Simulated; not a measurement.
Input and output of a band-structure calculation on a 10-atom cell of CaTi2PbO6 built on the cubic perovskite structure (PBE). The geometry is the r2SCAN minimum.

```yaml
crystal:
  lattice:
    - [3.891750553, 0.0, 0.0]
    - [0.0, 3.891750553, 0.0]
    - [0.0, 0.0, 7.7946491172]
  atoms:
    - { symbol: Pb, position: [0.0, 0.0, 0.0] }
    - { symbol: Ti, position: [0.5, 0.5, 0.2554227682] }
    - { symbol: O, position: [0.0, 0.5, 0.2611547443] }
    - { symbol: O, position: [0.5, 0.0, 0.2611547443] }
    - { symbol: O, position: [0.5, 0.5, 0.0] }
    - { symbol: Ca, position: [0.0, 0.0, 0.5] }
    - { symbol: Ti, position: [0.5, 0.5, 0.7445772318] }
    - { symbol: O, position: [0.0, 0.5, 0.7388452557] }
    - { symbol: O, position: [0.5, 0.0, 0.7388452557] }
    - { symbol: O, position: [0.5, 0.5, 0.5] }
kpoints:
  mp_grid: { grid: [6, 6, 4] }
  band_path:
    path:
      - [[0.0, 0.0, 0.0], [-4.353838131397e-51, 0.5, 0.0], [0.5, 0.5, 0.0], [0.0, 0.0, 0.0], [0.0, 0.0, 0.5], [-4.353838131397e-51, 0.5, 0.5], [0.5, 0.5, 0.5], [0.0, 0.0, 0.5]]
      - [[-4.353838131397e-51, 0.5, 0.0], [-4.353838131397e-51, 0.5, 0.5]]
      - [[0.5, 0.5, 0.0], [0.5, 0.5, 0.5]]
    npoints: 10
hamiltonian:
  xc: pbe
scf:
  occupations: { method: fermi_dirac, width: 0.02 }
  n_extra_bands: 6
output:
  forces: true
  stress: true
  eigenvalues: true
```

In the abridged output below, numbers in square brackets stand for lines, or ends of lines, that were taken out.
```
scf.n_extra_bands = 6 over 42 filled bands (N_el = 84.0): the run solves 48 bands
Pseudopotential: Pb, paw, valence charge 14, recommended cutoff 420 eV (normal)
Pseudopotential: Ti, paw, valence charge 12, recommended cutoff 420 eV (normal)
Pseudopotential: O, paw, valence charge 6, recommended cutoff 420 eV (normal)
Pseudopotential: Ca, paw, valence charge 10, recommended cutoff 420 eV (normal)
Functional definition: PBE
Crystal: 10 atoms, lattice volume = 118.056 Å³
Basis set: ecut = 420 eV, 2355 PW (Γ)
[1]
Free energy (F): -22139.136871 eV
[2]
--- Forces (eV/Å), atoms counted from 1 ---
[3]
--- Stress (GPa, compression-positive) ---
[4]
--- Band table (eV; the first three rows and the last of 30) ---
[5]
```

The rows of the band table are 0: (0, 0, 0) = Γ, 1: (0, 0, 1/4), 2: (0, 0, -1/2) = Z, 29: (-1/2, -1/2, -1/2) = A.

**Question.** Fill in the blanks. They hold the Fermi energy and the band table, the forces, the stress, the symmetry found.

**Answer.**
```
[1]
Symmetry: 16 space group operations
Space group: P4/mmm (ITA 123)
[2]
Fermi energy:    11.014452 eV
[3]
  atom   1  Pb      0.00000      0.00000      0.00000
  atom   2  Ti      0.00000      0.00000    -0.06817
  atom   3  O       0.00000      0.00000      0.03443
  atom   4  O       0.00000      0.00000      0.03443
  atom   5  O       0.00000      0.00000      0.00000
  atom   6  Ca      0.00000      0.00000      0.00000
  atom   7  Ti      0.00000      0.00000      0.06817
  atom   8  O       0.00000      0.00000    -0.03443
  atom   9  O       0.00000      0.00000    -0.03443
  atom  10  O       0.00000      0.00000      0.00000
[4]
        4.345002       0.000000       0.000000
        0.000000       4.345002       0.000000
        0.000000       0.000000       4.354979
  P = ⅓ Tr σ = 4.3483 GPa (43.483 kbar)
[5]
  k-point 0: bands = […, 8.8453, 9.3271, 9.3271, 9.4526, 9.5101, 9.5101, 11.9914, 12.0273, 12.0273, 12.0940, …]
  k-point 1: bands = […, 8.8028, 9.3067, 9.3067, 9.4020, 9.4672, 9.4672, 11.9915, 12.0938, 12.3451, 12.3451, …]
  k-point 2: bands = […, 8.7536, 9.2791, 9.2791, 9.4557, 9.4557, 9.4840, 11.9915, 12.0936, 12.9075, 12.9075, …]
  k-point 29: bands = […, 9.0480, 9.0480, 9.5564, 9.5564, 9.9531, 10.0361, 13.8523, 13.8523, 14.1115, 14.1115, …]
```
Only the leading digits can be foreseen; the rest is this run's record.

Run as `dft run input.yaml --threads 4 --pin off --max-ram 6451MiB --backend cpu --events-out ev --progress --plain --runs-dir out`. It took 8.2 s on 4 threads of Arm Neoverse V1, with other jobs on the host; peak host memory 0.58 GiB.

These are computed values for a spin-unpolarised cell that may be hypothetical; none is a measurement.

Spin-orbit coupling is left out; in compounds of Pb, Bi, Tl or Hg it can lower a gap by up to about 1 eV, split its edges or invert the bands.
